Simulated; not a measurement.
An input:

```yaml
crystal:
  lattice:
    - [-2.3378994601, 2.3378994601, 2.3378994601]
    - [2.3378994601, -2.3378994601, 2.3378994601]
    - [2.3378994601, 2.3378994601, -2.3378994601]
  atoms:
    - { symbol: Sr, position: [0.0, 0.0, 0.0] }
hamiltonian:
  xc: blyp
  pseudopotentials:
    kind: paw
    paw:
      Sr: "pseudopotentials/Sr.paw"
basis:
  ecutwfc: 420
  fft_grid_basis: typed
kpoints:
  mp_grid: { grid: [11, 11, 11], shift: [0, 0, 0] }
magnetization:
  spin_polarized: false
scf:
  occupations: { method: fermi_dirac, width: 0.1 }
  lower_state_search: "off"
output:
  stress: true
```

and its output:

```
Engine: dft, x86_64-unknown-linux-gnu
Pseudopotentials: kind: paw
Pseudopotential: Sr, paw, valence charge 10, recommended cutoff 420 eV (normal) 
Functional definition: BLYP
  parameter beta = 0.0042
  parameter a = 0.04918
  parameter b = 0.132
  parameter c = 0.2533
  parameter d = 0.349
  exchange = b88_x(beta = beta)
  correlation = lyp_c(a = a, b = b, c = c, d = d)
Crystal: 1 atoms, lattice volume = 51.114 Å³
Basis set: ecut = 420 eV, 959 PW (Γ), exchange–correlation on 60×60×60 points (8 copies of the dense FFT grid, shifted against one another)
Bands: 9, of which v1, the nominal top of the filled ones, is band 5 counted from 1 (4 counted from 0)
Symmetry: 48 space group operations
Space group: Im-3m (ITA 229), of the structure as read, at distance tolerance 3.7e-5 Å
k-points: 56 of 1331
Non-local potential: Sr, projectors of the file, l = 0: 3, l = 1: 2, l = 2: 2
PAW form: soft (Blöchl's): semilocal exchange-correlation on the pseudo side does not see the compensation charge
PAW frozen core: Sr, regenerated for the run's functional, and the local potential with it (the file was generated under x = pbe(κ = 0.804, μ = 0.2195149727645171), c = pbe(β = 0.06672455060314922))
PAW one-centre angular grid: Sr, 110 points (default); XC on 64 Gauss nodes
Initial density: superposition of atomic densities (neutral atoms: chi_scale 0, normalization atom), corrected by the library's trained network
Initial wavefunctions: pseudopotential atomic-orbital guess
Functional: x = b88, c = lyp
SCF iter   1: F=—  HF=-3556.602129 eV  |F-HF|=—  |Δ(HF+E_count)|=         —  Δρ=2.54e-3  dr2=1.65e-3  ethr=1.77e-3  ⟨swp⟩=6.3  Hψ=4381  notcnv=0
SCF iter   2: F=—  HF=-3556.603387 eV  |F-HF|=—  |Δ(HF+E_count)|=   1.26e-3  Δρ=1.41e-3  dr2=7.55e-4  ethr=1.65e-5  ⟨swp⟩=2.2  Hψ=1180  notcnv=0
SCF iter   3: F=—  HF=-3556.604475 eV  |F-HF|=—  |Δ(HF+E_count)|=   1.09e-3  Δρ=2.86e-4  dr2=4.86e-5  ethr=7.55e-6  ⟨swp⟩=2.9  Hψ=813  notcnv=0
SCF iter   4: F=—  HF=-3556.604560 eV  |F-HF|=—  |Δ(HF+E_count)|=   8.53e-5  Δρ=6.93e-5  dr2=1.62e-6  ethr=4.86e-7  ⟨swp⟩=3.0  Hψ=783  notcnv=0
SCF iter   5: F=—  HF=-3556.604561 eV  |F-HF|=—  |Δ(HF+E_count)|=   9.90e-7  Δρ=3.04e-5  dr2=3.23e-7  ethr=1.62e-8  ⟨swp⟩=2.1  Hψ=614  notcnv=0
SCF iter   6: F=-3556.604561 eV  HF=-3556.604561 eV  |F-HF|=1.17e-8  |Δ(HF+E_count)|=   2.32e-7  Δρ=2.65e-6  dr2=2.47e-9  ethr=1.00e-9  ⟨swp⟩=5.1  Hψ=1811  notcnv=0
SCF 1 converged in 6 iterations: F = -3556.604561 eV  dr2 = 2.47e-9
SCF converged after 6 iterations
Free energy (F): -3556.604561 eV
Harris-Foulkes:  -3556.604561 eV  (|F-HF|=1.17e-8)
Internal energy: -3556.565695 eV  (E = F + TS)
E sigma→0 (E₀):  -3556.585128 eV
Entropy (-TS):   -0.038866 eV (-38.866 meV/atom)
Fermi energy:    6.020762 eV
--- Per-component energies (eV) ---
  E_band       = -126.606302
  E_kinetic    = 242.235144
  E_local      = -752.331509  (includes V_loc(G=0)·N_el)
  E_nonlocal   = 204.067851
  E_hartree    = 188.587637
  E_xc         = -169.518341
  E_vxc        = -156.400880  (∫ρ·V_xc dr)
  E_paw        = -2709.310028  (= ΣΔE_a)
  E_vpaw       = -41.351849  (= ΣTr[D̂ρ^β])
  E_aug_tail   = -0.000001  (compensation charges beyond the density's cutoff)
  E_ewald      = -560.371312
  E_core_change = 0.074863  (= ΣΔE_core)
  E_smearing   = -0.038866  (= −TS)
  E_closure    = 0.000000  (closes the sum)
  Σ components = -3556.604561   (vs F -3556.604561, Δ=0.00e0)
--- Stress (GPa, compression-positive) ---
        1.034468      -0.000000      -0.000000
       -0.000000       1.034468       0.000000
       -0.000000      -0.000000       1.034468
  P = ⅓ Tr σ = 1.0345 GPa (10.345 kbar)
```

Timing: the BLYP equation of state behind this took 0.68 s of wall time on 2 threads (processor not recorded). The program was a development build.
